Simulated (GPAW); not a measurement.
# TiSe (Pm-3m) in GPAW: single point with PBE

Aim: the single point of TiSe with PBE.

Everything below comes from runs of GPAW 26.7.0. Logs are shortened: lines on timing, memory, paths and dates and some standing lists are left out, and cuts for length are marked. The log counts tension as positive stress, the text compression.

**1. The crystal as given**

Symmetry: Pm-3m, No. 221, cubic system. Conventional cell: a = 3.403 Å, b = 3.403 Å, c = 3.403 Å, α = 90.00°, β = 90.00°, γ = 90.00°. Ti (site symmetry m-3m) is surrounded by 8 Se at 2.95 Å. Se (site symmetry m-3m) is surrounded by 8 Ti at 2.95 Å.

The cell comes from a database or a generator and needn't be the stable form of this composition.

**2. Single point, PBE**

Contents of run.py:

```python
from ase.dft.bandgap import bandgap
from ase.io import read, write
from ase.units import GPa
from gpaw import GPAW, PW

atoms = read('POSCAR')

calc = GPAW(mode=PW(400),
            xc='PBE',
            kpts={'size': (6, 6, 6), 'gamma': True},
            occupations={'name': 'fermi-dirac', 'width': 0.05},
            nbands=19,
            maxiter=120,
            txt='gpaw.txt')
atoms.calc = calc
energy = atoms.get_potential_energy()
forces = atoms.get_forces()
stress = atoms.get_stress()
calc.write('gs.gpw')
write('result.traj', atoms)
print(f'Energy: {energy:.6f} eV')
print('Forces (eV/A):')
print(forces.round(4))
print('Stress (GPa):', (stress / GPa).round(3))
print('Fermi level:', round(calc.get_fermi_level(), 4), 'eV')
print(f'Gap: {bandgap(calc)[0]:.4f} eV, direct: {bandgap(calc, direct=True)[0]:.4f} eV')
```

Contents of POSCAR:

```
TiSe
1.0
    3.4034008100      0.0000000000      0.0000000000
    0.0000000000      3.4034008100      0.0000000000
    0.0000000000      0.0000000000      3.4034008100
Ti Se
1 1
Direct
    0.0000000000      0.0000000000      0.0000000000
    0.5000000000      0.5000000000      0.5000000000
```

Potentials or basis: GPAW PAW data sets (gpaw-data 1.2.1), pw.

Command:

```sh
> OMP_NUM_THREADS=1 python run.py
```

gpaw.txt:

```text
__  _  _
 | _ |_)|_||  |
 |__||  | ||/\| - 26.7.0

Input parameters:
  mode=PW(ecut=400.0),
  kpts=MonkhorstPack(size=(6, 6, 6), gamma=True),
  maxiter=120,
  nbands=19,
  occupations=Occupations(name='fermi-dirac', width=0.05),
  xc=XC(name='PBE')

Diagonalizing LCAO Hamiltonian
Converting LCAO to pw mode
   .-------.
  /|       |
 * |       |
 | |  Se   |
 | .-------.
 |/       /
 Ti------*

Atoms  # Å, Bohr magnetons
|   | symbol |        x |        y |        z |    initial magnetic moments |
|---|--------|----------|----------|----------|-----------------------------|
| 0 |     Ti | 0.000000 | 0.000000 | 0.000000 | ( 0.0000,  0.0000,  0.0000) |
| 1 |     Se | 1.701700 | 1.701700 | 1.701700 | ( 0.0000,  0.0000,  0.0000) |

Unit cell  # Å
| periodic |        x |        y |        z |  lengths |    angles |
|----------|----------|----------|----------|----------|-----------|
|      yes | 3.403401 | 0.000000 | 0.000000 | 3.403401 | 90.000000 |
|      yes | 0.000000 | 3.403401 | 0.000000 | 3.403401 | 90.000000 |
|      yes | 0.000000 | 0.000000 | 3.403401 | 3.403401 | 90.000000 |

Number of symmetries: 48
Symmetry operations  # r_c * U_cc + t_c -> r_c
|    | kind |            matrix            |
|----|------|------------------------------|
|  0 |  E   |  1, 0, 0,  0, 1, 0,  0, 0, 1 |
|  1 |  σ   |  1, 0, 0,  0, 1, 0,  0, 0,-1 |
|  2 |  σ   |  1, 0, 0,  0, 0, 1,  0, 1, 0 |
|  3 |  C4  |  1, 0, 0,  0, 0, 1,  0,-1, 0 |
|  4 |  C4  |  1, 0, 0,  0, 0,-1,  0, 1, 0 |
|  5 |  σ   |  1, 0, 0,  0, 0,-1,  0,-1, 0 |
|  6 |  σ   |  1, 0, 0,  0,-1, 0,  0, 0, 1 |
|  7 |  C2  |  1, 0, 0,  0,-1, 0,  0, 0,-1 |
|  8 |  σ   |  0, 1, 0,  1, 0, 0,  0, 0, 1 |
|  9 |  C2  |  0, 1, 0,  1, 0, 0,  0, 0,-1 |
| 10 |  C3  |  0, 1, 0,  0, 0, 1,  1, 0, 0 |
| 11 |  S6  |  0, 1, 0,  0, 0, 1, -1, 0, 0 |
| 12 |  S6  |  0, 1, 0,  0, 0,-1,  1, 0, 0 |
| 13 |  C3  |  0, 1, 0,  0, 0,-1, -1, 0, 0 |
| 14 |  C4  |  0, 1, 0, -1, 0, 0,  0, 0, 1 |
| 15 |  S4  |  0, 1, 0, -1, 0, 0,  0, 0,-1 |
| 16 |  C3  |  0, 0, 1,  1, 0, 0,  0, 1, 0 |
| 17 |  S6  |  0, 0, 1,  1, 0, 0,  0,-1, 0 |
| 18 |  σ   |  0, 0, 1,  0, 1, 0,  1, 0, 0 |
| 19 |  C4  |  0, 0, 1,  0, 1, 0, -1, 0, 0 |
| 20 |  C2  |  0, 0, 1,  0,-1, 0,  1, 0, 0 |
| 21 |  S4  |  0, 0, 1,  0,-1, 0, -1, 0, 0 |
| 22 |  S6  |  0, 0, 1, -1, 0, 0,  0, 1, 0 |
| 23 |  C3  |  0, 0, 1, -1, 0, 0,  0,-1, 0 |
| 24 |  S6  |  0, 0,-1,  1, 0, 0,  0, 1, 0 |
| 25 |  C3  |  0, 0,-1,  1, 0, 0,  0,-1, 0 |
| 26 |  C4  |  0, 0,-1,  0, 1, 0,  1, 0, 0 |
| 27 |  σ   |  0, 0,-1,  0, 1, 0, -1, 0, 0 |
| 28 |  S4  |  0, 0,-1,  0,-1, 0,  1, 0, 0 |
| 29 |  C2  |  0, 0,-1,  0,-1, 0, -1, 0, 0 |
| 30 |  C3  |  0, 0,-1, -1, 0, 0,  0, 1, 0 |
| 31 |  S6  |  0, 0,-1, -1, 0, 0,  0,-1, 0 |
| 32 |  C4  |  0,-1, 0,  1, 0, 0,  0, 0, 1 |
| 33 |  S4  |  0,-1, 0,  1, 0, 0,  0, 0,-1 |
| 34 |  S6  |  0,-1, 0,  0, 0, 1,  1, 0, 0 |
| 35 |  C3  |  0,-1, 0,  0, 0, 1, -1, 0, 0 |
| 36 |  C3  |  0,-1, 0,  0, 0,-1,  1, 0, 0 |
| 37 |  S6  |  0,-1, 0,  0, 0,-1, -1, 0, 0 |
| 38 |  σ   |  0,-1, 0, -1, 0, 0,  0, 0, 1 |
| 39 |  C2  |  0,-1, 0, -1, 0, 0,  0, 0,-1 |
| 40 |  σ   | -1, 0, 0,  0, 1, 0,  0, 0, 1 |
| 41 |  C2  | -1, 0, 0,  0, 1, 0,  0, 0,-1 |
| 42 |  C2  | -1, 0, 0,  0, 0, 1,  0, 1, 0 |
| 43 |  S4  | -1, 0, 0,  0, 0, 1,  0,-1, 0 |
| 44 |  S4  | -1, 0, 0,  0, 0,-1,  0, 1, 0 |
| 45 |  C2  | -1, 0, 0,  0, 0,-1,  0,-1, 0 |
| 46 |  C2  | -1, 0, 0,  0,-1, 0,  0, 0, 1 |
| 47 |  i   | -1, 0, 0,  0,-1, 0,  0, 0,-1 |

BZ-sampling:
  Number of BZ points: 216
  Number of IBZ points: 20

  Monkhorst-Pack size: [6, 6, 6]
  Monkhorst-Pack shift: [0.08333333333333333, 0.08333333333333333, 0.08333333333333333]

K-points  # in reciprocal-cell coordinates
|     |                                coordinates |     weight |
|-----|--------------------------------------------|------------|
|   0 | (  0.00000000,   0.00000000,   0.00000000) | 0.00462963 |
|   1 | (  0.16666667,   0.00000000,   0.00000000) | 0.02777778 |
|   2 | (  0.16666667,   0.16666667,   0.00000000) | 0.05555556 |
|   3 | (  0.16666667,   0.16666667,   0.16666667) | 0.03703704 |
|   4 | (  0.33333333,   0.00000000,   0.00000000) | 0.02777778 |
|   5 | (  0.33333333,   0.16666667,   0.00000000) | 0.11111111 |
|   6 | (  0.33333333,   0.16666667,   0.16666667) | 0.11111111 |
|   7 | (  0.33333333,   0.33333333,   0.00000000) | 0.05555556 |
|   8 | (  0.33333333,   0.33333333,   0.16666667) | 0.11111111 |
|   9 | (  0.33333333,   0.33333333,   0.33333333) | 0.03703704 |
| ... |                                            |            |
|  19 | (  0.50000000,   0.50000000,   0.50000000) | 0.00462963 |

Plane wave coefficients: 739
Cutoff: 400.0 eV

Spin-components: 1 (collinear spins)
Bands:           19
Projectors:      11
Spin-degeneracy: 2
Datatype:        complex128

Parallelization:
  kpt:    1
  domain: 1
  band:   1

Density:
  Valence electrons: 18.0
  Components: 1
  Grid points: [16 16 16]
  Charge: 0.0  # |e|

Potential:
  Grid points: [16 16 16]

species:
  Ti:
    name:    Titanium
    Z:       22.0
    valence: 12
    core:    10
    charge:  0.0  # [|e|]
    compensation charges:
      type: gauss
      rc: 0.38  # [Å]
      lmax: 2
    cutoffs:
      filter: 2.23  # [Å]
      core: 1.02  # [Å]
    projectors
    | kind |    occ | energy [eV] | rcut [Å] |
    |------|--------|-------------|----------|
    |   3s |  2.000 |     -62.623 |    1.270 |
    |   4s |  2.000 |      -4.466 |    1.270 |
    |   3p |  6.000 |     -38.862 |    1.058 |
    |   4p |  0.000 |      -1.466 |    1.058 |
    |   3d |  2.000 |      -4.258 |    1.058 |
    |    d |        |      22.953 |    1.058 |

    Using partial waves for Ti as LCAO basis

  Se:
    name:    Selenium
    Z:       34.0
    valence: 6
    core:    28
    charge:  0.0  # [|e|]
    compensation charges:
      type: gauss
      rc: 0.27  # [Å]
      lmax: 2
    cutoffs:
      filter: 1.77  # [Å]
      core: 2.67  # [Å]
    projectors
    | kind |    occ | energy [eV] | rcut [Å] |
    |------|--------|-------------|----------|
    |   4s |  2.000 |     -17.277 |    0.847 |
    |   4p |  4.000 |      -6.512 |    1.005 |
    |    s |        |       9.935 |    0.847 |
    |    p |        |      20.699 |    1.005 |
    |    d |        |       0.000 |    0.847 |

    Using partial waves for Se as LCAO basis

Reference energy: -89327.546412  # eV

eigensolver:
  PPCG
  Converge bands: occupied
  niter=2

density mixing:
  MSR1-Mixer
  Pratt-step length: 0.05
  Maximum mixing coefficient: 0.75
  Old densities: 10
  SVD Regularization: 0.005
  Good broyden scale: 1.0
  Trust region scale: 1.0
  Backstep threshold: 4.0
  History deletion threshold: 6.0
  Fourier metric: weight=20.0, sigma=0.015

occupation numbers:
  Fermi-Dirac:
    width: 0.0500  # eV

poisson solver:
  ecut: 3200.0  # eV

xc functional:
  name: PBE with 2 nearest neighbor stencil

convergence criteria:
- Maximum [total energy] change in last 3 cyles: 0.0005 eV / valence electron
- Maximum integral of absolute [dens]ity change: 0.0001 electrons / valence electron
- Maximum integral of absolute [eigenst]ate change: 4e-08 eV^2 / valence electron
maximum number of iterations: 120

SCF iterations
|iter     | |      energy | eigst |  dens |
|---------|-|-------------|-------|-------|
|iter:   1| |  -11.484833 | -0.24 |       |
|iter:   2| |  -11.463235 | -2.85 | -1.40 |
|iter:   3| |  -11.434537 | -2.30 | -1.44 |
|iter:   4| |  -11.444682 | -3.38 | -1.77 |
|iter:   5| |  -11.446753 | -3.38 | -2.07 |
|iter:   6| |  -11.446835c| -4.46 | -2.80 |
|iter:   7| |  -11.446827c| -6.54 | -3.58 |
|iter:   8| |  -11.446827c| -7.49c| -4.00c|

Converged in 8 steps
Energy contributions relative to reference atoms: (reference = -89327.546412)

Energy contributions:
  Kinetic:           0.089247
  Coulomb:          -1.244358
  Zero:             -0.058393
  External:          0.000000
  Xc:              -10.225692
  Entropy:          -0.015262
  Spinorbit:         0.000000
  ----------------------------
  Free energy:     -11.454458
  Extrapolated:    -11.446827

dipole moment: (-10.789743, -10.789743, -10.789743)  # |e|*Ang

Fermi level: 8.609
Eigenvalues  # (at kpt = [0.000, 0.000, 0.000])
| band index |      eig [eV] | occ [0-2] |
|------------|---------------|-----------|
|          0 |       -49.265 |     2.000 |
|        ... |               |           |
|          2 |       -25.481 |     2.000 |
|          3 |       -25.481 |     2.000 |
|          4 |        -6.342 |     2.000 |
|          5 |         6.758 |     2.000 |
|          6 |         6.758 |     2.000 |
|          7 |         6.758 |     2.000 |
|          8 |         7.101 |     2.000 |
|          9 |         7.101 |     2.000 |
|         10 |         9.467 |     0.000 |
|         11 |         9.467 |     0.000 |
|         12 |         9.467 |     0.000 |
|         13 |         9.807 |     0.000 |
|         14 |        15.945 |     0.000 |
|         15 |        15.945 |     0.000 |
|         16 |        22.524 |     0.000 |
|         17 |        22.524 |     0.000 |
|         18 |        22.524 |     0.000 |

No gap
No difference between direct/indirect transitions

Forces  # eV/Ang
|       x |       y |       z |
|---------|---------|---------|
| 0.00000 | 0.00000 | 0.00000 |  # Ti   0
| 0.00000 | 0.00000 | 0.00000 |  # Se   1

Stress tensor  # eV/Ang^3
|        x |        y |        z |
|----------|----------|----------|
| 0.093666 | 0.000000 | 0.000000 |
| 0.000000 | 0.093666 | 0.000000 |
| 0.000000 | 0.000000 | 0.093666 |

# Writing to gs.gpw (mode='')
```

It took 4.1 s on 1 thread of Arm Neoverse V2, shared host; peak memory 0.13 GiB.

These settings aren't checked as converged: the numbers below hold their error.

Results:

```yaml
Free_energy: -11.4545 eV
Pressure: -15.0 GPa
Band_gap_on_the_k_mesh: none (metal or under the smearing width)
```

Caveat: the cutoff is short for stress and forces, so pressures can be off by a GPa or more.
